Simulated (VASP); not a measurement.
**VASP 6.6.1, PBE single-point calculation, CdTe (strained zincblende)**

INCAR

```
NBANDS = 16
ENCUT = 520
SIGMA = 0.02
NELM = 120
IBRION = -1
EDIFF = 1E-7
PREC = Accurate
ISIF = 2
LASPH = .TRUE.
ISMEAR = -1
LCHARG = .FALSE.
NSW = 0
LWAVE = .FALSE.
GGA = PE
LREAL = .FALSE.
```

KPOINTS

```
KPOINTS created by Atomic Simulation Environment
0
Gamma
6 6 6
0 0 0
```

KPOINTS_OPT

```
special points
6
Reciprocal
0.0000000000 0.0000000000 0.0000000000 1
-0.5000000000 -0.5000000000 0.0000000000 1
-0.3750000000 -0.3750000000 0.2500000000 1
-0.3750000000 0.0000000000 0.3750000000 1
0.0000000000 0.0000000000 0.5000000000 1
-0.5000000000 -0.2500000000 0.2500000000 1
```

POSCAR

```
Cd Te
 1.0000000000000000
     0.1190431364000000    3.3005995989999999    3.3005995989999999
     3.3005995989999999    0.1190431364000000    3.3005995989999999
     3.3005995989999999    3.3005995989999999    0.1190431364000000
 Cd  Te
   1   1
Cartesian
  0.0249508207790779  0.0249508207790779  0.0249508207790779
  1.6551097628209219  1.6551097628209219  1.6551097628209219
```

VASP ran with the recommended PBE PAW datasets (18 valence electrons in the cell).

Command

```
mpirun -np 1 vasp_std
```

OSZICAR

```
N       E                     dE             d eps       ncg     rms          rms(c)
DAV:   1     0.101687875262E+03    0.10169E+03   -0.83175E+03  1032   0.975E+02
DAV:   2    -0.134988144437E+01   -0.10304E+03   -0.97923E+02  1240   0.237E+02
DAV:   3    -0.495377693728E+01   -0.36039E+01   -0.35991E+01  1200   0.464E+01
DAV:   4    -0.498849640981E+01   -0.34719E-01   -0.34718E-01  1584   0.397E+00
DAV:   5    -0.498857257196E+01   -0.76162E-04   -0.76162E-04  1264   0.176E-01    0.561E+00
DAV:   6    -0.476857426068E+01    0.22000E+00   -0.37610E-01  1248   0.735E+00    0.457E+00
DAV:   7    -0.475229406703E+01    0.16280E-01   -0.11162E-01  1224   0.216E+00    0.173E+00
DAV:   8    -0.475318152497E+01   -0.88746E-03   -0.11232E-02  1128   0.121E+00    0.476E-01
DAV:   9    -0.475349834591E+01   -0.31682E-03   -0.99188E-04  1200   0.334E-01    0.110E-01
DAV:  10    -0.475355574987E+01   -0.57404E-04   -0.11592E-04  1320   0.104E-01    0.551E-02
DAV:  11    -0.475359479907E+01   -0.39049E-04   -0.77686E-05  1184   0.590E-02    0.361E-02
DAV:  12    -0.475359379492E+01    0.10042E-05   -0.30767E-06  1256   0.152E-02    0.226E-02
DAV:  13    -0.475359344682E+01    0.34810E-06   -0.13628E-06  1280   0.605E-03    0.691E-03
DAV:  14    -0.475359364036E+01   -0.19354E-06   -0.58901E-07  1208   0.447E-03    0.624E-03
DAV:  15    -0.475359374554E+01   -0.10518E-06   -0.27761E-08  1104   0.144E-03    0.358E-03
DAV:  16    -0.475359383942E+01   -0.93881E-07   -0.28435E-08   856   0.926E-04
   1 F= -.47535938E+01 E0= -.47535938E+01  d E =-.133817E-08
       N       E                     dE             ncg
DAV:   1     0.856278003796E+03   -0.28028E+04      200
DAV:   2     0.281247992934E+03   -0.57503E+03      232
DAV:   3     0.261456932523E+03   -0.19791E+02      240
DAV:   4     0.261286280113E+03   -0.17065E+00      320
DAV:   5     0.261285981544E+03   -0.29857E-03      256
DAV:   6     0.261285974375E+03   -0.71691E-05      304
DAV:   7     0.261285974291E+03   -0.83817E-07      224
```

From OUTCAR

```
k-points           NKPTS =     32   k-points in BZ     NKDIM =     32   number of bands    NBANDS=     16

   NELECT =      18.0000    total number of electrons

   dimension x,y,z NGX =    36 NGY =   36 NGZ =   36
   dimension x,y,z NGXF=    72 NGYF=   72 NGZF=   72

  energy-cutoff  :      520.00
  volume of cell :       68.02
      direct lattice vectors                 reciprocal lattice vectors
     0.119043136  3.300599599  3.300599599    -0.159939659  0.154371909  0.154371909
     3.300599599  0.119043136  3.300599599     0.154371909 -0.159939659  0.154371909
     3.300599599  3.300599599  0.119043136     0.154371909  0.154371909 -0.159939659

 k-points in reciprocal lattice and weights: KPOINTS created by Atomic Simulation Env
   0.00000000  0.00000000  0.00000000       0.005
   0.16666667  0.00000000  0.00000000       0.028
   0.33333333  0.00000000  0.00000000       0.028
   0.50000000  0.00000000  0.00000000       0.014
   0.16666667  0.16666667  0.00000000       0.028
   0.33333333  0.16666667  0.00000000       0.056
   0.50000000  0.16666667  0.00000000       0.056
  -0.33333333  0.16666667  0.00000000       0.056
   ...

 E-fermi :   2.7808

 k-point     1 :       0.0000    0.0000    0.0000
  band No.  band energies     occupation
      1      -8.8131      2.00000
      2      -5.9449      2.00000
      3      -5.9293      2.00000
      4      -5.9293      2.00000
      5      -5.6778      2.00000
      6      -5.6778      2.00000
      7       2.1230      2.00000
      8       2.4604      2.00000
      9       2.4604      2.00000
     10       3.0881      0.00000
     11       6.7056      0.00000
     12       7.1317      0.00000
     13       7.1317      0.00000
     14       9.8465      0.00000
     15      11.7109      0.00000
     16      11.7109      0.00000

 k-point     2 :       0.1667    0.0000    0.0000
  band No.  band energies     occupation
      1      -8.7097      2.00000
      2      -5.9253      2.00000
      3      -5.9120      2.00000
      4      -5.8446      2.00000
      5      -5.6805      2.00000
      6      -5.6773      2.00000
      7       0.6780      2.00000
      8       1.9489      2.00000
      9       2.2243      2.00000
     10       4.1256      0.00000
     11       7.0048      0.00000
     12       7.2810      0.00000
     13       7.4239      0.00000
     14      10.6165      0.00000
     15      10.8624      0.00000
     16      10.9409      0.00000

 k-point     3 :       0.3333    0.0000    0.0000
  band No.  band energies     occupation
      1      -8.5037      2.00000
      2      -5.8888      2.00000
      3      -5.8842      2.00000
      4      -5.6809      2.00000
      5      -5.6683      2.00000
      6      -5.5584      2.00000
      7      -1.1671      2.00000
      8       1.5678      2.00000
      9       1.8305      2.00000
     10       4.1595      0.00000
     11       7.4544      0.00000
     12       7.5741      0.00000
     13       8.6526      0.00000
     14      10.3712      0.00000
     15      10.9754      0.00000
     16      11.5570      0.00000

 k-point     4 :       0.5000    0.0000    0.0000
  band No.  band energies     occupation
      1      -8.4036      2.00000
      2      -5.8745      2.00000
      3      -5.8743      2.00000
      4      -5.6755      2.00000
      5      -5.6589      2.00000
      6      -5.3015      2.00000
      7      -2.0221      2.00000
      8       1.4058      2.00000
      9       1.6599      2.00000
     10       4.0341      0.00000
     11       7.4559      0.00000
     12       7.4906      0.00000
     13       9.3783      0.00000
     14      11.0400      0.00000
     15      12.1114      0.00000
     16      13.1604      0.00000

 k-point     5 :       0.1667    0.1667    0.0000
  band No.  band energies     occupation
      1      -8.6792      2.00000
      2      -5.9048      2.00000
      3      -5.8941      2.00000
      4      -5.8488      2.00000
      5      -5.6857      2.00000
      6      -5.6700      2.00000
      7       0.5877      2.00000
      8       1.6426      2.00000
      9       1.8807      2.00000
     10       4.7997      0.00000
     11       6.0964      0.00000
     12       7.8243      0.00000
     13       8.0262      0.00000
     14       9.5528      0.00000
     15      11.5841      0.00000
     16      11.9482      0.00000

 k-point     6 :       0.3333    0.1667    0.0000
  band No.  band energies     occupation
      1      -8.5103      2.00000
      2      -5.8742      2.00000
      3      -5.8634      2.00000
      4      -5.7241      2.00000
      5      -5.6655      2.00000
      6      -5.5956      2.00000
      7      -0.7261      2.00000
      8       1.1627      2.00000
      9       1.3351      2.00000
     10       5.0898      0.00000
     11       6.5620      0.00000
     12       8.0956      0.00000
     13       8.4204      0.00000
     14      10.2225      0.00000
     15      12.0028      0.00000
     16      12.2226      0.00000

 k-point     7 :       0.5000    0.1667    0.0000
  band No.  band energies     occupation
      1      -8.3762      2.00000
      2      -5.8630      2.00000
      3      -5.8466      2.00000
      4      -5.6894      2.00000
      5      -5.6666      2.00000
      6      -5.2829      2.00000
      7      -1.8045      2.00000
      8       0.7074      2.00000
      9       1.1514      2.00000
     10       4.9731      0.00000
     11       7.0067      0.00000
     12       8.2561      0.00000
     13       9.1755      0.00000
     14      11.1435      0.00000
     15      12.2352      0.00000
     16      12.5830      0.00000

 k-point     8 :      -0.3333    0.1667    0.0000
  band No.  band energies     occupation
      1      -8.4049      2.00000
      2      -5.8648      2.00000
      3      -5.8605      2.00000
      4      -5.6860      2.00000
      5      -5.6738      2.00000
      6      -5.3582      2.00000
      7      -1.5510      2.00000
      8       0.5963      2.00000
      9       1.4510      2.00000
     10       5.0050      0.00000
     11       7.1907      0.00000
     12       7.9274      0.00000
     13       8.6327      0.00000
     14      10.7034      0.00000
     15      11.6789      0.00000
     16      13.0455      0.00000

 k-point     9 :      -0.1667    0.1667    0.0000
  band No.  band energies     occupation
      1      -8.5703      2.00000
      2      -5.9002      2.00000
      3      -5.8824      2.00000
      4      -5.7187      2.00000
      5      -5.6895      2.00000
      6      -5.6417      2.00000
      7      -0.3116      2.00000
      8       1.1487      2.00000
      9       1.9088      2.00000
     10       4.8282      0.00000
     11       6.9308      0.00000
     12       7.4576      0.00000
     13       7.9309      0.00000
     14       9.9117      0.00000
     15      11.5052      0.00000
     16      12.2606      0.00000

 k-point    10 :       0.3333    0.3333    0.0000
  band No.  band energies     occupation
      1      -8.4159      2.00000
      2      -5.8182      2.00000
      3      -5.8174      2.00000
      4      -5.7675      2.00000
      5      -5.6539      2.00000
      6      -5.4842      2.00000
      7      -1.1237      2.00000
      8       0.7233      2.00000
      9       1.0132      2.00000
     10       4.9893      0.00000
     11       5.6018      0.00000
     12       9.4015      0.00000
     13       9.8778      0.00000
     14      10.1459      0.00000
     15      12.6260      0.00000
     16      14.2178      0.00000

 k-point    11 :       0.5000    0.3333   -0.0000
  band No.  band energies     occupation
      1      -8.3199      2.00000
      2      -5.8219      2.00000
      3      -5.7937      2.00000
      4      -5.7405      2.00000
      5      -5.6554      2.00000
      6      -5.2289      2.00000
      7      -1.7224      2.00000
      8       0.2982      2.00000
      9       0.5905      2.00000
     10       4.9443      0.00000
     11       6.3426      0.00000
     12       9.2019      0.00000
     13      10.1481      0.00000
     14      11.3751      0.00000
     15      12.7892      0.00000
     16      13.9416      0.00000

 k-point    12 :      -0.3333    0.3333    0.0000
  band No.  band energies     occupation
      1      -8.3155      2.00000
      2      -5.8430      2.00000
      3      -5.8132      2.00000
      4      -5.7001      2.00000
      5      -5.6747      2.00000
      6      -5.1511      2.00000
      7      -1.7420      2.00000
      8      -0.2176      2.00000
      9       0.9115      2.00000
     10       5.1834      0.00000
     11       7.5359      0.00000
     12       9.1626      0.00000
     13       9.2373      0.00000
     14      10.0676      0.00000
     15      11.2858      0.00000
     16      14.5773      0.00000

 ...

  Total        1.1339679      1.1339679      1.1339679     -0.3005743     -0.3005743     -0.3005743
  in kB       26.7083549     26.7083549     26.7083549     -7.0794281     -7.0794281     -7.0794281
  external PRESSURE =      26.7083549 kB  Pullay stress =       0.0000000 kB

 POSITION                                       TOTAL-FORCE (eV/Angst)
 -----------------------------------------------------------------------------------
      0.02495      0.02495      0.02495         0.002637      0.002637      0.002637
      1.65511      1.65511      1.65511        -0.002637     -0.002637     -0.002637
 -----------------------------------------------------------------------------------
    total drift:                               -0.000073     -0.000073     -0.000074

  FREE ENERGIE OF THE ION-ELECTRON SYSTEM (eV)
  ---------------------------------------------------
  free  energy   TOTEN  =        -4.7535938394 eV

  energy  without entropy=       -4.7535938381  energy(sigma->0) =       -4.75359384
```

The gap between bands v and c is 0.63 eV, the least direct gap is 0.63 eV and the pressure is 2.7 GPa.

Band v is the last that the valence electrons fill when counted band by band, and c is the next.

The run took about 43 s on one core of a shared host (Intel Xeon Platinum 8488C) and held 0.23 GiB at most.
